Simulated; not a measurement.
Method: DFT PBE, scalar-relativistic, plane waves, PAW, and for the lanthanide a 4f-in-core norm-conserving potential. All cells share a 690 eV cutoff and Γ-centred k meshes spaced at most about 0.3 Å⁻¹ (about 0.25 or finer for metals, 2π included). No spin polarisation in the final relaxations.

Temperature and zero-point effects are left out. All come from trial cells, and lower structures may exist.

Question: These unrelaxed guesses for SmAs are each relaxed within their symmetry. Order them by the energy at which they end, lowest first.
A.

Space group Fm-3m (No. 225). a = 5.987 Å, b = 5.987 Å, c = 5.987 Å, α = 90.00°, β = 90.00°, γ = 90.00°
```
atom  site  symmetry       x       y       z
  Sm    4a      m-3m  0.0000  0.0000  0.0000
  As    4b      m-3m  0.5000  0.0000  0.0000
```

B.

Space group P4/nmm:1 (No. 129). a = 4.818 Å, b = 4.818 Å, c = 4.680 Å, α = 90.00°, β = 90.00°, γ = 90.00°
```tsv
atom	site	symmetry	x	y	z
Sm	2a	-4m2	0.0000	0.0000	0.0000
As	2c	4mm	0.0000	0.5000	0.3855
```

C.

Space group Pm-3m (No. 221). a = 3.880 Å, b = 3.880 Å, c = 3.880 Å, α = 90.00°, β = 90.00°, γ = 90.00°
```csv
atom,site,symmetry,x,y,z
Sm,1a,m-3m,0.0000,0.0000,0.0000
As,1b,m-3m,0.5000,0.5000,0.5000
```

D.

Space group Cmmm (No. 65). a = 3.680 Å, b = 5.309 Å, c = 5.098 Å, α = 90.00°, β = 90.00°, γ = 90.00°
```json
{"atom": "Sm", "site": "2a", "symmetry": "mmm", "x": "0.0000", "y": "0.0000", "z": "0.0000"}
{"atom": "As", "site": "2c", "symmetry": "mmm", "x": "0.5000", "y": "0.0000", "z": "0.5000"}
```

Answer: A (ends in Fm-3m, rock salt type, 0 meV/atom), D (ends in Cmmm, 0.40 eV/atom), B (ends in P4/nmm, 0.44 eV/atom), C (ends in Pm-3m, caesium chloride type, 0.46 eV/atom).

Cells relaxed within their symmetry can be saddle points. The part of the Crystallography Open Database at hand lists SmAs in space group No. 225; sharing a group (Fm-3m) doesn't make a cell the listed structure. Some types were kept out of the candidates beforehand, so the set may lack a known form.

The lanthanide is trivalent by construction, without f bands, f moments or other valences.

Cost: 4 of the runs behind this (PBE cell relaxation; inputs of 2 to 4 atoms) needed 55 s to 17 min of wall time each, on one thread of Arm Neoverse V1. Launch command: `dft run input.yaml --threads 1 --pin off --max-ram 2560MiB --backend cpu --events-out ev --progress --plain --runs-dir out`. The hosts were shared, and the program was a development build.
